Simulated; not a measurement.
The elements of this relaxed trial crystal are hidden behind letters.

```
lattice vectors (Å)
   3.9992    0.0000    0.0000
  -1.9996    3.4634    0.0000
   0.0000    0.0000   13.1058
fractional positions
X 0.0000 0.0000 0.0081
X 0.0000 0.0000 0.4978
X 0.3333 0.6667 0.2423
X 0.6667 0.3333 0.7526
Z 0.0000 0.0000 0.6868
Z 0.3333 0.6667 0.4323
Z 0.6667 0.3333 0.9421
Q 0.0000 0.0000 0.1880
```

Computed with an electronic-structure code, DFT PBE, scalar-relativistic, plane waves, PAW. Settings of the last relaxation (8-atom cell): 420 eV, 12×12×2 k points, Gaussian smearing of 0.02 eV, no spin polarisation.

- Space group: P3m1 (No. 156)
- Conventional cell: a = 3.999 Å, c = 13.106 Å
- Volume per atom: 22.69 Å³
- Density: 4.85 g/cm³
- Energy over the elements: −0.730 eV/atom
- Gap on the 12×12×2 mesh of the 8-atom cell: 1.23 eV

Energies are uncorrected and count from the elements' standard states at the same level.

Problem. X is a d-block element of period 4, Z is a p-block element of period 4 and Q is a p-block element of period 3. Which elements are they?

Solution. X = Zn, Z = Se, Q = S, so the formula is Zn4Se3S. Density times volume gives a mean mass of 4.85 × 22.69/1.6605 = 66.3 u per atom, and this set has 66.3 u. Among the elements that the hints allow, noble gases aside, only these give it. Around Zn on its first site lie 1 S at 2.36 Å and 3 Se at 2.47 Å; around Se on its first site lie 4 Zn at 2.46–2.48 Å; S is surrounded by 4 Zn at 2.36–2.42 Å; 5 more sites not described.

Kohn–Sham gaps at this level usually fall short of measured ones. A later test with randomly moved atoms came back to the same energy, though modes that don't fit the test's cell weren't probed.

Wall-clock times with 8 atoms in the input, where recorded: PBE single point, 21 s; PBE cell relaxation (2 runs), 2.2 to 3.7 min each. They ran on one thread of AMD EPYC (Zen 3). Launch command: `dft run input.yaml --threads 1 --pin off --max-ram 2560MiB --backend cpu --events-out ev --progress --plain --runs-dir out`. This isn't a like-for-like benchmark. The hosts were shared, and the program was a development build.
